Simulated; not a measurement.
**Which starts lead to the lowest Ti6Mo cell?**

Level of theory: DFT PBE, scalar-relativistic, plane waves, PAW. Each cell gets a short relaxation within its symmetry: 420 eV, a coarse mesh through Γ, smearing of 0.2 eV, at most 16 steps to 0.08 eV/Å and 0.8 GPa. No spin polarisation. Energies are free energies per atom, good to about 0.1 eV/atom between metallic cells, end volumes are rough, and groups of ends are read at 0.1 Å.

The candidates are structure types from databases with the species swapped and random cells on Wyckoff sites, with guessed sizes.

```csv
#,made from,sites,V start (Å³/atom)
1,random sites (I4/mmm),"Ti 8i, 4e; Mo 2a",17.6
2,random sites (I4/mmm),"Ti 8f, 4c; Mo 2b",15.6
3,random sites (P6/mmm),Ti 6i; Mo 1a,14.2
4,random sites (Fm-3m),Ti 24d; Mo 4a,14.5
5,random sites (P4/mmm),"Ti 4i, 2f; Mo 1a",14.2
6,random sites (Im-3m),Ti 12d; Mo 2a,15.5
7,random sites (P4/mmm),"Ti 2f, 4m; Mo 1c",15.2
8,random sites (Fm-3m),Ti 24d; Mo 4b,18.2
9,random sites (F-43m),"Ti 16e, 4a, 4b; Mo 4d",14.3
10,random sites (Fm-3m),Ti 24e; Mo 4a,17.2
11,LaB6 cell (Pm-3m),Ti 6f; Mo 1a,13.7
12,random sites (I4/mmm),"Ti 8j, 4d; Mo 2a",14.6
13,random sites (F-43m),"Ti 16e, 4b, 4c; Mo 4a",14.9
14,random sites (Im-3),Ti 12e; Mo 2a,17.7
15,random sites (P4/mmm),"Ti 4i, 2h; Mo 1c",14.9
16,CaB6 cell (Pm-3m),Ti 6e; Mo 1b,15.0
17,random sites (P4mm),"Ti 4e, 2c; Mo 1b",17.7
18,random sites (Pm-3m),"Ti 3d, 3c; Mo 1a",15.7
19,SmC6 cell (P6/mmm),Ti 6k; Mo 1a,12.0
20,random sites (P4mm),"Ti 2c, 4d; Mo 1a",15.0
21,MoF6 cell (Im-3m),Ti 12e; Mo 2a,19.7
22,random sites (P6/mmm),Ti 6j; Mo 1a,15.5
23,random sites (Fm-3m),Ti 24e; Mo 4b,14.9
```

Q: Which candidates end lowest after the short relaxation, and how do the others rank?

A: The lowest end has space group I4/mmm (No. 139) and 18.1 Å³/atom; only candidate 2 reaches it. The lowest start before relaxing, candidate 8, ends close behind. 2 other ends lie within 0.1 eV/atom of it, so the top isn't resolved yet.

```tsv
#	E start (eV/atom)	E end (eV/atom)	end group	V end (Å³/atom)	finished	same end as
2	0.16	0.00	I4/mmm	18.1	yes	-
8	0.02	0.02	Fm-3m	18.5	yes	-
4	0.42	0.02	Fm-3m	18.4	yes	8
20	1.47	0.03	P4/mmm	18.5	yes	-
3	0.87	0.30	P6/mmm	18.6	yes	-
18	0.79	0.55	Pm-3m	19.1	yes	-
1	2.90	0.79	Im-3m	22.3	yes	-
21	3.06	0.79	Im-3m	22.3	yes	1
5	1.95	0.80	P4/mmm	20.9	yes	-
15	2.40	0.81	P4/mmm	21.2	stopped early	-
9	2.14	0.91	F-43m	18.5	yes	-
23	3.24	0.92	Fm-3m	23.9	yes	-
10	1.48	0.92	Fm-3m	23.8	yes	23
13	1.88	0.93	F-43m	18.4	yes	-
12	1.71	1.02	I4/mmm	20.6	yes	-
22	10.81	1.05	P6/mmm	17.1	stopped early	-
7	1.96	1.16	P4/mmm	20.6	yes	-
17	2.45	1.16	P4/mmm	20.6	yes	7
14	1.56	1.45	Im-3	21.2	yes	-
19	12.93	1.73	P6/mmm	14.5	stopped early	-
6	2.13	1.93	Im-3m	19.2	yes	-
11	4.97	2.28	Pm-3m	25.3	yes	-
16	4.61	2.28	Pm-3m	25.4	yes	11
```

Energies count from the lowest end; groups are read at 0.1 Å. Cells stopped early, at the step cap or the time limit, are upper bounds. Ends are matched loosely, so a merged end can be a slightly distorted copy, and ends listed apart can be strained forms of one structure.

A magnetic state wasn't ruled out in cells without spin, among them I4/mmm, Fm-3m, P4/mmm, P6/mmm. The runs shown took about 10 CPU minutes on Intel(R) Xeon(R) 6975P-C (Granite Rapids), a shared host. Some candidate types were left out of the draw beforehand, so a known form may be missing.
